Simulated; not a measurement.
HfZr₃Te₈: competing structures

Level of theory: DFT PBE, scalar-relativistic, plane waves, PAW. Settings: cutoff 420 eV, Γ-centred meshes spaced at most about 0.3 Å⁻¹, and about 0.25 Å⁻¹ or finer for metals (2π included), Gaussian smearing. No spin polarisation.

Formation energies are uncorrected and refer to the elements' standard structures at the same level.

These are static total energies at zero pressure. The comparison covers the computed candidates alone. For metals, differences of a few meV/atom aren't resolved. Weakly bound directions are ill-defined at this level, which has no dispersion term (P-3m1 at 32.3 Å³/atom, C2/m), and this can change margins and order among such cells. Spin–orbit coupling, which can matter for Hf and Te, is left out. The reference form of Te is held partly by dispersion forces, which this level lacks.

Invented guesses were relaxed alike, and ends that match in structure were merged. ΔE counts from the first row. Coordination counts Te atoms around Hf and Zr (those within 1.25 times the shortest such distance or 1.15 times the sum of covalent radii, 1.27 where that leaves under three). The ends were matched against large subsets of the Crystallography Open Database and the Materials Project, so a missing match doesn't prove that a structure is unreported.

```json
{"#": "1", "reached from": "Zr and Hf ordered on cadmium iodide sites", "type and space group": "P-3m1 (No. 164)", "atoms": "12", "Å³/atom": "32.3", "coordination": "Hf 6, Zr 6", "ΔE (meV/atom)": "0", "gap on mesh (eV)": "0.00", "in databases": "no match"}
{"#": "2", "reached from": "Zr and Hf ordered on cadmium iodide sites", "type and space group": "C2/m (No. 12)", "atoms": "12", "Å³/atom": "32.3", "coordination": "Hf 6, Zr 6", "ΔE (meV/atom)": "0", "gap on mesh (eV)": "0.00", "in databases": "no match"}
{"#": "3", "reached from": "Zr and Hf ordered on cadmium iodide sites", "type and space group": "P-3m1 (No. 164)", "atoms": "12", "Å³/atom": "32.3", "coordination": "Hf 6, Zr 6", "ΔE (meV/atom)": "0", "gap on mesh (eV)": "0.00", "in databases": "no match"}
```

The first two are tied within the noise. The first: Space group P-3m1 (No. 164), trigonal, a = 3.972 Å, c = 28.346 Å. Around Zr on a site of symmetry 3m lie 6 Te at 2.92 Å; Zr on a site of symmetry -3m is surrounded by 6 Te at 2.92 Å; Hf has 6 Te at 2.90 Å; Te on its first site is surrounded by 3 Zr at 2.92 Å; Te on its second site is surrounded by 3 Zr at 2.92 Å; 2 more sites not described. Its energy over the elements is −0.88 eV/atom. Whether it is stable depends on the other phases of the system, which aren't compared here. An observed structure of this formula, if there is one, may be missing.

```xyz
12
Lattice="3.9717 0.0000 0.0000 -1.9859 3.4396 0.0000 0.0000 0.0000 28.3463" Properties=species:S:1:pos:R:3 pbc="T T T"
Zr    0.0000    0.0000   21.2956
Zr    0.0000    0.0000    0.0000
Zr    0.0000    0.0000    7.0507
Hf    0.0000    0.0000   14.1731
Te    0.0000    2.2931   23.0966
Te    0.0000    2.2931    1.8017
Te    0.0000    2.2931    8.8535
Te    0.0000    2.2931   15.9475
Te    1.9859    1.1465   26.5446
Te    1.9859    1.1465    5.2496
Te    1.9859    1.1465   12.3988
Te    1.9859    1.1465   19.4928
```

The second: Space group C2/m (No. 12), monoclinic, a = 13.755 Å, b = 7.942 Å, c = 9.876 Å, β = 134.1°. Zr on a site of symmetry 2/m is surrounded by 6 Te at 2.92 Å; around Zr on a site of symmetry -1 lie 6 Te at 2.92 Å; around Hf lie 6 Te at 2.90 Å; Te on a site of symmetry m is surrounded by 3 Zr at 2.92 Å; 2 more sites not described. Counting Te atoms around Hf and Zr, the first and the second both have Hf 6, Zr 6. Cells relaxed within their symmetry can be saddle points.
